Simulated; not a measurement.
An ordered 8-atom cell of Al4As3N on the zincblende lattice (P-4m2) at its r2SCAN geometry, run at 2 levels of theory. All values are calculated for a non-magnetic cell, which may be hypothetical.

The HSE06 input:
```yaml
crystal:
  lattice:
    - [3.8016676943, 0.0, 0.0]
    - [0.0, 3.8016676943, 0.0]
    - [0.0, 0.0, 10.454424497]
  atoms:
    - { symbol: "N", position: [0.0, 0.0, 0.0] }
    - { symbol: Al, position: [0.0, 0.5, 0.9244008518] }
    - { symbol: As, position: [0.5, 0.5, 0.7829023536] }
    - { symbol: Al, position: [0.5, 0.0, 0.6423062763] }
    - { symbol: As, position: [0.0, 0.0, 0.5] }
    - { symbol: Al, position: [0.0, 0.5, 0.3576937237] }
    - { symbol: As, position: [0.5, 0.5, 0.2170976464] }
    - { symbol: Al, position: [0.5, 0.0, 0.0755991482] }
kpoints:
  mp_grid: { grid: [4, 4, 2] }
  band_path:
    path:
      - [0.0, 0.0, 0.0]
      - [0.0, 0.5, 0.0]
      - [0.5, 0.5, 0.0]
      - [0.0, 0.0, 0.5]
      - [0.0, 0.5, 0.5]
      - [0.5, 0.5, 0.5]
    npoints: 1
hamiltonian:
  xc: hse06
scf:
  occupations: { method: fixed }
  n_extra_bands: 6
output:
  forces: true
  stress: true
  eigenvalues: true
```

Main results, then, where recorded, the levels near the gap in eV from the Fermi energy (columns number the bands from 0), one row a point of the path (Γ, X, M, Z, R, A):
```
Crystal: 8 atoms, lattice volume = 151.094 Å³
Symmetry: 8 space group operations
Space group: P-4m2 (ITA 115)
```
```
Basis set: ecut = 420 eV, 2963 PW (Γ)
k-points: 12 of 32
Exchange kernel: α = 0.2500, screened, ω = 0.2079 Å⁻¹, Wigner–Seitz truncation, v(0) = 1034.8811 eV·Å³, q-mesh 4×4×2
hybrid outer 1: dexx = +1.981e-2 eV, tail = 1.00e-4 eV
hybrid outer 2: dexx = +1.141e-6 eV, tail = 4.24e-8 eV, Δε = 2.32e-3 eV, ΔF = 2.27e-3 eV/Å
hybrid SCF converged: 2 outer / 15 inner (+5 warm-up)
Free energy (F): -17111.394050 eV
Fermi energy:    6.783045 eV
--- Forces (eV/Å), atoms counted from 1 ---
  atom   1  N       0.00000      0.00000      0.00000
  atom   2  Al      0.00000      0.00000      0.07299
  atom   3  As      0.00000      0.00000      0.02706
  atom   4  Al      0.00000      0.00000    -0.00400
  atom   5  As      0.00000      0.00000      0.00000
  atom   6  Al      0.00000      0.00000      0.00400
  atom   7  As      0.00000      0.00000    -0.02706
  atom   8  Al      0.00000      0.00000    -0.07299
--- Stress (GPa, compression-positive) ---
        0.387164       0.000000       0.000000
        0.000000       0.387164       0.000000
        0.000000       0.000000      -0.380269
  P = ⅓ Tr σ = 0.1314 GPa (1.314 kbar)
```
```tsv
band_28	band_29	band_30	band_31	band_32	band_33
-0.526	0.000	0.000	1.390	2.994	3.107
-0.725	-0.519	-0.463	1.913	3.866	4.290
-2.597	-2.597	-2.445	1.581	2.421	3.364
-0.745	-0.236	-0.236	2.182	2.820	3.337
-0.702	-0.519	-0.490	2.674	3.261	4.181
-3.114	-3.009	-2.775	3.095	3.126	3.127
```

The HSE06 gap is direct at Γ: 1.39 eV.

Task: In the first input these blocks are replaced (the band path and keys that only write files left aside):
```yaml
hamiltonian:
  xc: pbe0
```
What comes out?

Result:
```
Basis set: ecut = 420 eV, 2963 PW (Γ)
k-points: 12 of 32
Exchange kernel: α = 0.2500, full range, Wigner–Seitz truncation, v(0) = 9691.2055 eV·Å³, q-mesh 4×4×2
hybrid outer 1: dexx = +2.921e-2 eV, tail = 1.27e-4 eV
hybrid outer 2: dexx = +3.521e-6 eV, tail = 8.27e-8 eV, Δε = 4.05e-3 eV, ΔF = 7.71e-3 eV/Å
hybrid outer 3: dexx = +9.085e-10 eV, tail = 6.33e-10 eV, Δε = 7.33e-5 eV, ΔF = 2.56e-5 eV/Å
hybrid SCF converged: 3 outer / 16 inner (+5 warm-up)
Free energy (F): -17112.019589 eV
Fermi energy:    6.429885 eV
--- Forces (eV/Å), atoms counted from 1 ---
  atom   1  N       0.00000      0.00000      0.00000
  atom   2  Al      0.00000      0.00000      0.06164
  atom   3  As      0.00000      0.00000      0.02727
  atom   4  Al      0.00000      0.00000    -0.00366
  atom   5  As      0.00000      0.00000      0.00000
  atom   6  Al      0.00000      0.00000      0.00366
  atom   7  As      0.00000      0.00000    -0.02727
  atom   8  Al      0.00000      0.00000    -0.06164
--- Stress (GPa, compression-positive) ---
        0.290135       0.000000       0.000000
        0.000000       0.290135       0.000000
        0.000000       0.000000      -0.463439
  P = ⅓ Tr σ = 0.0389 GPa (0.389 kbar)
```
```tsv
band_28	band_29	band_30	band_31	band_32	band_33
-0.513	0.000	0.000	2.061	3.678	3.808
-0.739	-0.527	-0.470	2.592	4.559	4.998
-2.621	-2.621	-2.457	2.249	3.101	4.058
-0.760	-0.240	-0.240	2.871	3.510	4.037
-0.716	-0.528	-0.499	3.370	3.950	4.880
-3.151	-3.040	-2.795	3.788	3.820	3.824
```
PBE0 gives a direct gap of 2.06 eV at Γ. The mean stress, 0.0 GPa, is small, and the program warns that its thresholds are loose for a hybrid's stress.

Totals of different functionals can't be compared.

The runs are scalar-relativistic, without spin-orbit coupling.

The meshes of the hybrids are coarse, so their gaps aren't converged to the digits shown.

Wall-clock times with 8 atoms in the input: PBE band structure, 14 s on 2 threads; HSE06 single point, 28 s on one NVIDIA H100 GPU, with 2 threads; PBE relaxation, 35 s on 2 threads; PBE0 single point, 36 s on one NVIDIA H100 GPU, with 2 threads; r2SCAN relaxation, 38 s on 2 threads. They ran on 2 threads of AMD EPYC 7R13 (Zen 3), plus one NVIDIA H100 GPU for 2 of the runs. Launch command of the longest: `dft run input.yaml --threads 2 --pin off --max-ram 29491MiB --backend cpu --events-out ev --progress --plain --runs-dir out`. This isn't a like-for-like benchmark. The hosts were shared, so the times are rough. The program was a development build.
